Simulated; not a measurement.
**Is this Al2InAs3 structure stable?**

The structure comes from a generated guess, relaxed at this level; another structure or a mixture of phases may lie lower.

Computed with an electronic-structure code, DFT PBE, scalar-relativistic, plane waves, PAW. The final run on the 6-atom cell used 420 eV, a Γ-centred 6×6×4 mesh, 0.02 eV smearing and no spin polarisation.

```
Al In As
1.0
     4.15541    0.00000    0.00000
    -2.07771    3.59869    0.00000
     0.00000    0.00000   10.18998
Al In As
2 1 3
Cartesian
  0.0000 0.0000 0.0688
  2.0777 1.1996 3.3343
  0.0000 2.3991 6.7759
  0.0000 0.0000 7.7937
  0.0000 2.3991 4.1068
  2.0777 1.1996 0.8479
```

Energies over the elements count from the elements' standard structures at the same level, with no fitted energy shifts.

**Question.** These tests were run: energy against the elements; random kick, then relaxation without symmetry; phonons on a 2×2×1 q mesh; elastic tensor. What do they show?

**Answer.**

```
                                         test                         result
                  energy against the elements                 −0.377 eV/atom
random kick, then relaxation without symmetry                        returns
                    phonons on a 2×2×1 q mesh  no imaginary mode on the mesh
                               elastic tensor        least eigenvalue 23 GPa
```

It fails none of these tests. Whether a mixture of other phases lies lower isn't tested here.

The reference form of As is held partly by dispersion forces, which this level lacks. The kick test ran on a coarse mesh. The run for the phonons used a 6×6×4 k mesh. The run for the elastic tensor used a 6×6×4 k mesh.

Wall-clock times, where recorded: PBE single point (6 atoms), 3.1 s; PBE cell relaxation (6 atoms), 11 s; PBE elastic-constant run (6 atoms), 5.1 min; PBE phonon run, 7.8 min. They ran on 4 threads of Arm Neoverse V1. Launch command: `dft run input.yaml --threads 4 --pin off --max-ram 8192MiB --backend cpu --events-out ev --progress --plain --runs-dir out`. The times give a sense of scale, and aren't a controlled comparison. The hosts were shared with other jobs. The program was a development build.
